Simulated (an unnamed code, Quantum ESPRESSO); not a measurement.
# Nb(100), 5 layers against a metal electrode, part 2 of 6

Aim: potential against charge for Nb(100), 5 layers facing a metal electrode, and the capacitance that follows.

Quantum ESPRESSO 7.5; plane-wave DFT, PBEsol, GBRV ultrasoft pseudopotentials; geometry by the unnamed code with PAW datasets.

So far. Step 2 (Relaxation with the unnamed code): The relaxation lowers the energy by 27 meV an atom. Held were the atoms numbered 1, 2 and 3; the forces quoted are those on the free ones.

## 3. Self-consistent run: charge -0.0327 e

ESM with bc3 puts vacuum below and a metal electrode at the cell's upper end, z = c/2, which holds the counter charge and sets the zero of potential. tot_charge counts missing electrons, so a negative value adds electrons. The energies and forces that the log prints for charged cells are not used here.

Level of this step: plane-wave DFT, PBEsol, GBRV ultrasoft pseudopotentials (Quantum ESPRESSO 7.5).

Contents of q0.in:

```
&control
  prefix = 'q0'
  outdir = './out'
  pseudo_dir = './pseudo'
  calculation = 'scf'
  tprnfor = .true.
/
&system
  ibrav = 0
  nat = 5
  ntyp = 1
  ecutwfc = 40
  ecutrho = 200
  occupations = 'smearing'
  smearing = 'mv'
  degauss = 0.02
  assume_isolated = 'esm'
  esm_bc = 'bc3'
  tot_charge = -0.0327
/
&electrons
  conv_thr = 1e-08
  mixing_beta = 0.4
  electron_maxstep = 120
  mixing_mode = 'local-TF'
/
ATOMIC_SPECIES
  Nb  92.9064  nb_pbesol_v1.uspp.F.UPF
CELL_PARAMETERS angstrom
  3.30000000000000 0.00000000000000 0.00000000000000
  0.00000000000000 3.30000000000000 0.00000000000000
  0.00000000000000 0.00000000000000 21.60000000000000
ATOMIC_POSITIONS crystal
  Nb  0.000000000000 0.000000000000 -0.125795192274
  Nb  0.500000000000 0.500000000000 -0.049406303374
  Nb  0.000000000000 0.000000000000 0.026982585526
  Nb  0.500000000000 0.500000000000 0.105443151406
  Nb  -0.000000000000 0.000000000000 0.172091488570
K_POINTS automatic
  8 8 1 0 0 0
```

Run with:

```console
$ OMP_NUM_THREADS=1 mpirun -n 4 pw.x -nk 4 -in q0.in > q0.out
```

What it wrote:

```text
Program PWSCF v.7.5 starts
[citation notice left out]

     Parallel version (MPI & OpenMP), running on       4 processor cores
     Number of MPI processes:                 4
     Threads/MPI process:                     1

     MPI processes distributed on     1 nodes
[...]
Current dimensions of program PWSCF are:
     Max number of different atomic species (ntypx) = 10
     Max number of k-points (npk) =  40000
     Max angular momentum in pseudopotentials (lmaxx) =  4
     Message from routine setup:
     using ibrav=0 with symmetry is DISCOURAGED, use correct ibrav instead

     K-points division:     npool     =       4
     Subspace diagonalization in iterative solution of the eigenvalue problem:
     a serial algorithm will be used

     G-vector sticks info
     --------------------
     sticks:   dense  smooth     PW     G-vecs:    dense   smooth      PW
     Sum         621     497    145                75683    54293    9251

     Using Slab Decomposition

     bravais-lattice index     =            0
     lattice parameter (alat)  =       6.2361  a.u.
     unit-cell volume          =    1587.3702 (a.u.)^3
     number of atoms/cell      =            5
     number of atomic types    =            1
     number of electrons       =        65.03
     number of Kohn-Sham states=           39
     kinetic-energy cutoff     =      40.0000  Ry
     charge density cutoff     =     200.0000  Ry
     scf convergence threshold =      1.0E-08
     mixing beta               =       0.4000
     number of iterations used =            8  local-TF  mixing
     Exchange-correlation= SLA  PW   PSX  PSC
                           (   1   4  10   8   0   0   0)

     Effective Screening Medium Method
     =================================
     Boundary Conditions: Vacuum-Slab-Metal
     total charge in unit cell        =  -0.0327
     grid points for fit at edges     =        4

     celldm(1)=   6.236096  celldm(2)=   0.000000  celldm(3)=   0.000000
     celldm(4)=   0.000000  celldm(5)=   0.000000  celldm(6)=   0.000000

     crystal axes: (cart. coord. in units of alat)
               a(1) = (   1.000000   0.000000   0.000000 )
               a(2) = (   0.000000   1.000000   0.000000 )
               a(3) = (   0.000000   0.000000   6.545455 )

     reciprocal axes: (cart. coord. in units 2 pi/alat)
               b(1) = (  1.000000  0.000000  0.000000 )
               b(2) = (  0.000000  1.000000  0.000000 )
               b(3) = (  0.000000  0.000000  0.152778 )

     PseudoPot. # 1 for Nb read from file:
     ./pseudo/nb_pbesol_v1.uspp.F.UPF
     Pseudo is Ultrasoft + core correction, Zval = 13.0
     Generated by new atomic code, or converted to UPF format
     Using radial grid of  887 points,  6 beta functions with:
                l(1) =   0
                l(2) =   0
                l(3) =   1
                l(4) =   1
                l(5) =   2
                l(6) =   2
     Q(r) pseudized with  6 coefficients,  rinner =    1.000   1.000   1.000
                                                       1.000   1.000

     atomic species   valence    mass     pseudopotential
     Nb               13.00    92.90640     Nb( 1.00)

      8 Sym. Ops. (no inversion) found

   Cartesian axes

     site n.     atom                  positions (alat units)
         1        Nb     tau(   1) = (   0.0000000   0.0000000  -0.8233867  )
         2        Nb     tau(   2) = (   0.5000000   0.5000000  -0.3233867  )
         3        Nb     tau(   3) = (   0.0000000   0.0000000   0.1766133  )
         4        Nb     tau(   4) = (   0.5000000   0.5000000   0.6901734  )
         5        Nb     tau(   5) = (   0.0000000   0.0000000   1.1264170  )

     number of k points=    15  Marzari-Vanderbilt smearing, width (Ry)=  0.0200
                       cart. coord. in units 2pi/alat
        k(    1) = (   0.0000000   0.0000000   0.0000000), wk =   0.0312500
        k(    2) = (   0.0000000   0.1250000   0.0000000), wk =   0.1250000
        k(    3) = (   0.0000000   0.2500000   0.0000000), wk =   0.1250000
        k(    4) = (   0.0000000   0.3750000   0.0000000), wk =   0.1250000
        k(    5) = (   0.0000000  -0.5000000   0.0000000), wk =   0.0625000
        k(    6) = (   0.1250000   0.1250000   0.0000000), wk =   0.1250000
        k(    7) = (   0.1250000   0.2500000   0.0000000), wk =   0.2500000
        k(    8) = (   0.1250000   0.3750000   0.0000000), wk =   0.2500000
        k(    9) = (   0.1250000  -0.5000000   0.0000000), wk =   0.1250000
        k(   10) = (   0.2500000   0.2500000   0.0000000), wk =   0.1250000
[...]
k(   15) = (  -0.5000000  -0.5000000   0.0000000), wk =   0.0312500

     Dense  grid:    75683 G-vectors     FFT dimensions: (  30,  30, 192)

     Smooth grid:    54293 G-vectors     FFT dimensions: (  25,  25, 180)

     Check: negative core charge=   -0.000001

     Initial potential from superposition of free atoms

     starting charge      64.9876, renormalised to      65.0327

     negative rho (up, down):  3.858E-03 0.000E+00
     Starting wfcs are   65 randomized atomic wfcs

     Self-consistent Calculation

     iteration #  1     ecut=    40.00 Ry     beta= 0.40
     Davidson diagonalization with overlap
     ethr =  1.00E-02,  avg # of iterations =  1.3

     negative rho (up, down):  1.993E-03 0.000E+00

     total energy              =    -589.35950045 Ry
     estimated scf accuracy    <       7.55962815 Ry

     iteration #  2     ecut=    40.00 Ry     beta= 0.40
[...]
negative rho (up, down):  4.978E-04 0.000E+00

[...]
total energy              =    -589.07194122 Ry
     estimated scf accuracy    <       3.17275179 Ry

     iteration #  3     ecut=    40.00 Ry     beta= 0.40
[...]
negative rho (up, down):  3.617E-04 0.000E+00

[...]
total energy              =    -589.20775496 Ry
     estimated scf accuracy    <       0.17967714 Ry

     iteration #  4     ecut=    40.00 Ry     beta= 0.40
[...]
c_bands:  3 eigenvalues not converged
[...]
negative rho (up, down):  3.928E-04 0.000E+00

[...]
total energy              =    -589.42835506 Ry
[...]
negative rho (up, down):  7.166E-05 0.000E+00

[...]
total energy              =    -589.37720426 Ry
     estimated scf accuracy    <       0.68044532 Ry

     iteration # 10     ecut=    40.00 Ry     beta= 0.40
[...]
negative rho (up, down):  6.877E-05 0.000E+00

[...]
total energy              =    -589.40011792 Ry
     estimated scf accuracy    <       0.17407345 Ry

     iteration # 11     ecut=    40.00 Ry     beta= 0.40
[...]
negative rho (up, down):  5.736E-05 0.000E+00

[...]
total energy              =    -589.37973905 Ry
     estimated scf accuracy    <       0.92113387 Ry

     iteration # 12     ecut=    40.00 Ry     beta= 0.40
[...]
negative rho (up, down):  8.636E-05 0.000E+00

[...]
total energy              =    -589.33411467 Ry
     estimated scf accuracy    <       0.46067494 Ry

[... 24 further iterations ...]
     iteration # 37     ecut=    40.00 Ry     beta= 0.40
[...]
negative rho (up, down):  3.301E-03 0.000E+00

[...]
total energy              =    -589.36304732 Ry
     estimated scf accuracy    <       0.00004427 Ry

     iteration # 38     ecut=    40.00 Ry     beta= 0.40
[...]
negative rho (up, down):  3.289E-03 0.000E+00

[...]
total energy              =    -589.36309438 Ry
     estimated scf accuracy    <       0.00000810 Ry

     iteration # 39     ecut=    40.00 Ry     beta= 0.40
[...]
c_bands:  1 eigenvalues not converged
[...]
negative rho (up, down):  3.297E-03 0.000E+00

[...]
total energy              =    -589.36310423 Ry
     estimated scf accuracy    <       0.00000787 Ry

     iteration # 40     ecut=    40.00 Ry     beta= 0.40
[...]
negative rho (up, down):  3.295E-03 0.000E+00

[...]
total energy              =    -589.36309727 Ry
     estimated scf accuracy    <       0.00000018 Ry

     iteration # 41     ecut=    40.00 Ry     beta= 0.40
[...]
negative rho (up, down):  3.313E-03 0.000E+00

[...]
total energy              =    -589.36308422 Ry
     estimated scf accuracy    <       0.00000006 Ry

     iteration # 42     ecut=    40.00 Ry     beta= 0.40
[...]
c_bands:  1 eigenvalues not converged
[...]
negative rho (up, down):  3.315E-03 0.000E+00

[...]
total energy              =    -589.36308174 Ry
     estimated scf accuracy    <       0.00000101 Ry

     iteration # 43     ecut=    40.00 Ry     beta= 0.40
[...]
negative rho (up, down):  3.316E-03 0.000E+00

[...]
total energy              =    -589.36307344 Ry
     estimated scf accuracy    <       0.00000025 Ry

     iteration # 44     ecut=    40.00 Ry     beta= 0.40
[...]
c_bands:  1 eigenvalues not converged
[...]
negative rho (up, down):  3.320E-03 0.000E+00

[...]
total energy              =    -589.36306933 Ry
     estimated scf accuracy    <       0.00000017 Ry

     iteration # 45     ecut=    40.00 Ry     beta= 0.40
[...]
negative rho (up, down):  3.322E-03 0.000E+00

[...]
total energy              =    -589.36306880 Ry
     estimated scf accuracy    <       0.00000010 Ry

     iteration # 46     ecut=    40.00 Ry     beta= 0.40
[...]
negative rho (up, down):  3.323E-03 0.000E+00

[...]
End of self-consistent calculation

          k = 0.0000 0.0000 0.0000 (  6747 PWs)   bands (ev):

   -56.1512 -55.9647 -55.5444 -55.3382 -55.1833 -32.3295 -32.1878 -32.1536
   -32.1536 -32.0714 -32.0714 -31.8517 -31.6390 -31.6390 -31.5029 -31.2313
   -31.2313 -31.1165 -30.9868 -30.9868  -6.7494  -5.4949  -4.9155  -4.6270
    -4.1464  -4.1275  -3.7602  -2.5125  -1.2181  -1.0929  -1.0068  -1.0068
    -0.9486  -0.8003  -0.8003  -0.3807  -0.3116  -0.3115  -0.2822

          k = 0.0000 0.1250 0.0000 (  6769 PWs)   bands (ev):

   -56.1464 -55.9563 -55.5336 -55.3412 -55.1910 -32.3402 -32.2306 -32.2031
   -32.1389 -32.1219 -32.0459 -31.8054 -31.7437 -31.6250 -31.4073 -31.2964
   -31.2440 -31.0716 -31.0159 -31.0138  -6.4491  -5.2724  -4.7041  -4.4189
    -4.0906  -4.0464  -3.5638  -2.4698  -1.5405  -1.5292  -1.3486  -1.2103
    -1.0470  -0.8420  -0.6985  -0.5794  -0.3300   0.3653   0.4737

          k = 0.0000 0.2500 0.0000 (  6815 PWs)   bands (ev):

   -56.1347 -55.9357 -55.5031 -55.3515 -55.2110 -32.3800 -32.3411 -32.2912
   -32.2157 -32.1036 -31.9788 -31.8448 -31.7780 -31.5817 -31.3541 -31.3279
   -31.2789 -31.0970 -31.0774 -31.0137  -5.6578  -4.8269  -4.3200  -4.2164
    -4.0701  -3.7508  -2.7374  -2.1940  -1.9841  -1.9659  -1.8221  -1.3859
    -1.3506  -1.0373  -0.8645  -0.0096   0.2417   0.2613   0.5568

          k = 0.0000 0.3750 0.0000 (  6808 PWs)   bands (ev):

   -56.1229 -55.9147 -55.4595 -55.3728 -55.2335 -32.4519 -32.4230 -32.3570
   -32.3150 -32.0684 -31.9153 -31.9020 -31.7860 -31.5060 -31.3666 -31.3274
   -31.3104 -31.2063 -31.0649 -31.0173  -4.8652  -4.7596  -4.3273  -3.9862
    -3.7528  -3.0279  -2.6325  -2.4749  -1.9816  -1.7651  -1.7082  -1.6379
    -1.4776  -0.6484  -0.5652  -0.1728   0.3873   0.5168   0.7113

          k = 0.0000-0.5000 0.0000 (  6796 PWs)   bands (ev):

   -56.1180 -55.9059 -55.4221 -55.4004 -55.2436 -32.4759 -32.4678 -32.3660
   -32.3655 -32.0538 -31.9498 -31.8667 -31.7884 -31.4175 -31.3911 -31.3826
   -31.2886 -31.2687 -31.0565 -31.0232  -4.8507  -4.7539  -4.1460  -3.8392
    -3.4339  -2.7659  -2.6750  -2.5166  -2.2826  -1.7883  -1.6888  -1.6374
    -1.3425  -0.6590  -0.4021  -0.1106   0.5847   0.8870   0.9303

          k = 0.1250 0.1250 0.0000 (  6799 PWs)   bands (ev):

   -56.1418 -55.9486 -55.5232 -55.3438 -55.1973 -32.3443 -32.2430 -32.1980
   -32.1866 -32.1250 -32.0950 -31.7854 -31.7286 -31.6825 -31.3694 -31.3096
   -31.2517 -31.0989 -31.0438 -30.9937  -6.1618  -5.0272  -4.4397  -4.2635
    -3.9309  -3.7874  -3.5503  -2.5796  -2.0104  -1.6354  -1.6025  -1.2713
    -1.0341  -0.9290  -0.7511  -0.6960  -0.3583   0.3216   0.4606

[...]
the Fermi energy is    -1.2081 ev

!    total energy              =    -589.36306798 Ry
     estimated scf accuracy    <          2.0E-09 Ry
     smearing contrib. (-TS)   =       0.00134489 Ry
     internal energy E=F+TS    =    -589.36441287 Ry

     The total energy is F=E-TS. E is the sum of the following terms:
     one-electron contribution =  -46004.54349329 Ry
     hartree contribution      =   22990.52761884 Ry
     xc contribution           =     -91.17435249 Ry
     ewald contribution        =   22515.82581408 Ry

     convergence has been achieved in  46 iterations

     negative rho (up, down):  3.323E-03 0.000E+00

     Forces acting on atoms (cartesian axes, Ry/au):

     atom    1 type  1   force =     0.00000000    0.00000000    0.06625575
     atom    2 type  1   force =     0.00000000    0.00000000   -0.04991345
     atom    3 type  1   force =     0.00000000    0.00000000    0.00057016
     atom    4 type  1   force =     0.00000000    0.00000000    0.00156649
     atom    5 type  1   force =     0.00000000    0.00000000   -0.01861701

     Total force =     0.085033     Total SCF correction =     0.000151

[...]
=------------------------------------------------------------------------------=
   JOB DONE.
=------------------------------------------------------------------------------=
[...]
```

Read from the output:

* Fermi energy: -1.208 eV
* vacuum line at the lower end of the cell, over the Fermi level: 3.833 eV
* slope of the potential above: -0.5442 eV/Å
* vacuum line at the upper end of the cell, over the Fermi level: 1.207 eV

Electrostatic potential energy of an electron; zero at the Fermi level. Potential energy, planar mean against z:

z (Å), potential energy, planar mean (eV) and a bar from the least value:
```
    -10.5        3.8 ##############################
    -10.0        3.8 ##############################
     -9.5        3.8 ##############################
     -9.0        3.8 ##############################
     -8.5        3.8 ##############################
     -8.0        3.8 ##############################
     -7.5        3.8 ##############################
     -7.0        3.8 ##############################
     -6.5        3.8 ##############################
     -6.0        3.8 ##############################
     -5.5        3.7 ##############################
     -5.0        3.5 ##############################
     -4.5        3.0 #############################
     -4.0        1.4 ###########################
     -3.5       -3.3 #####################
     -3.0      -17.1 #####
     -2.5      -18.9 ##
     -2.0       -7.2 #################
     -1.5      -12.9 ##########
     -1.0      -20.9 
     -0.5       -9.8 #############
      0.0       -9.4 ##############
      0.5      -20.8 
      1.0      -13.4 #########
      1.5       -6.1 ##################
      2.0      -17.2 ####
      2.5      -19.2 ##
      3.0      -10.5 #############
      3.5      -19.6 #
      4.0      -17.0 #####
      4.5       -3.1 ######################
      5.0        1.5 ###########################
      5.5        2.9 #############################
      6.0        3.3 #############################
      6.5        3.3 #############################
      7.0        3.2 #############################
      7.5        3.0 #############################
      8.0        2.7 #############################
      8.5        2.4 ############################
      9.0        2.2 ############################
      9.5        1.9 ############################
     10.0        1.6 ###########################
     10.5        1.4 ###########################
```

The run needed 46 iterations to bring the estimated error under 1e-08 Ry.

Inside the slab this potential holds the local part of the pseudopotentials, which can be repulsive at the nuclei; only its value in the vacuum has a meaning of its own.

Gauss's law asks for a slope of 180.95 q/A = -0.543 eV/Å in the gap; the run gives -0.544.

(Continued in part 3 of 6.)

[Logs are printed without paths, hosts, clocks, repeated set-up lines and the standing remarks that a program may print on its own settings, such as how far it seeks lower states.]

[Hosts, paths, dates, database ids (printed as entryN), source tags and the programs' standing remarks are cut or masked in the printed files.]

[Maps of the electrostatic potential energy from the unnamed code leave out the sawtooth potential of an applied field or a dipole correction, so their vacuum need not be flat; planar profiles and work functions include it.]
